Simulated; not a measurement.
## AlN (honeycomb monolayer) under strain

A free-standing honeycomb monolayer of AlN, relaxed with r2SCAN in a PAW code. In-plane lattice: a = 3.104 Å, b = 3.104 Å, γ = 120.0°; thickness between the outer nuclei 0.00 Å. Al is surrounded by 3 N at 1.79 Å; N is surrounded by 3 Al at 1.79 Å.

The axes x, y and z are those of this cell:
```
CELL_PARAMETERS angstrom
3.10424 0.00000 0.00000
-1.55212 2.68835 0.00000
0.00000 0.00000 24.60000
ATOMIC_POSITIONS crystal
Al 0.33333 0.66667 0.33333
N 0.66667 0.33333 0.33333
```
Periodic in the plane only; c spans the vacuum.

Unstrained: The PBE gap is indirect, 2.969 eV (K to Γ), below the direct gap of 3.659 eV at Γ. With r2SCAN the valence top lies at K and the conduction bottom at Γ, 3.468 eV higher; the smallest vertical gap, at Γ, is 4.164 eV. The HSE06 gap is indirect, 4.078 eV (K to Γ), below the direct gap of 4.871 eV at Γ. Meshes: PBE 12×12×1, r2SCAN 12×12×1, HSE06 6×6×1. Strains are changes of length per length. After each strain the atoms were relaxed again with r2SCAN within the symmetry that the strain leaves, so tilts or polar shifts that break it weren't tested; points keep the names that they have in the unstrained zone. Note: simulated data, non-magnetic, for a generated structure that need not be the stable one.

Changes of the least gap in eV (an overlap counts as a negative gap):

| strain | area change (%) | space group | PBE | r2SCAN | HSE06 | energy rise, r2SCAN (meV/atom) |
| --- | --- | --- | --- | --- | --- | --- |
| uniaxial -1.5 % along x | -1.5 | – | +0.059 | +0.060 | +0.056 | 4.7 |
| in-plane biaxial -4.0 % | -7.8 | – | +0.283 | +0.288 | +0.270 | 104.7 |
| in-plane biaxial -2.0 % | -4.0 | – | +0.155 | +0.157 | +0.147 | 24.9 |
| uniaxial -0.5 % along y | -0.5 | – | +0.021 | +0.021 | +0.019 | 0.5 |

Uniaxial -1.5 % along x, other directions held. HSE06: the gap goes from 4.078 to 4.134 eV (+0.056 eV); the edges go from K → Γ to Γ–K (0.98) → Γ. Stress change with r2SCAN, compression positive: xx +2.37, yy +1.10 N/m.

In-plane biaxial -4.0 %. HSE06: the gap goes from 4.078 to 4.348 eV (+0.270 eV). Stress change with r2SCAN, compression positive: xx +11.01, yy +11.01 N/m. For HSE06, dE_g/d ln A = -3.3 eV over this step.

In-plane biaxial -2.0 %. HSE06: the gap goes from 4.078 to 4.225 eV (+0.147 eV). Stress change with r2SCAN, compression positive: xx +4.96, yy +4.96 N/m. For HSE06, dE_g/d ln A = -3.6 eV over this step.

Uniaxial -0.5 % along y, other directions held. HSE06: the gap goes from 4.078 to 4.097 eV (+0.019 eV). Stress change with r2SCAN, compression positive: xx +0.36, yy +0.77 N/m.

Where an edge lies off the special points, it is a point of the mesh or the k point where a search put PBE's edge or least direct gap, reused for the other functionals, whose own edges may lie a little apart.

The meshes of the hybrids are coarse, so their gaps aren't converged to the digits shown.

Wall-clock times with 2 atoms in the input: PBE single point (5 runs), 1.6 to 3.3 s each; r2SCAN single point (5 runs), 3.7 to 7.4 s each; HSE06 single point (5 runs), 17 to 27 s each. They ran on 4 threads of Arm Neoverse V2. Launch command: `dft run input.yaml --threads 4 --pin off --max-ram 5529MiB --backend cpu --events-out ev --progress --plain --runs-dir out`. Each time covers all that its run computed. The hosts were shared, so the times are rough. The program was a development build.
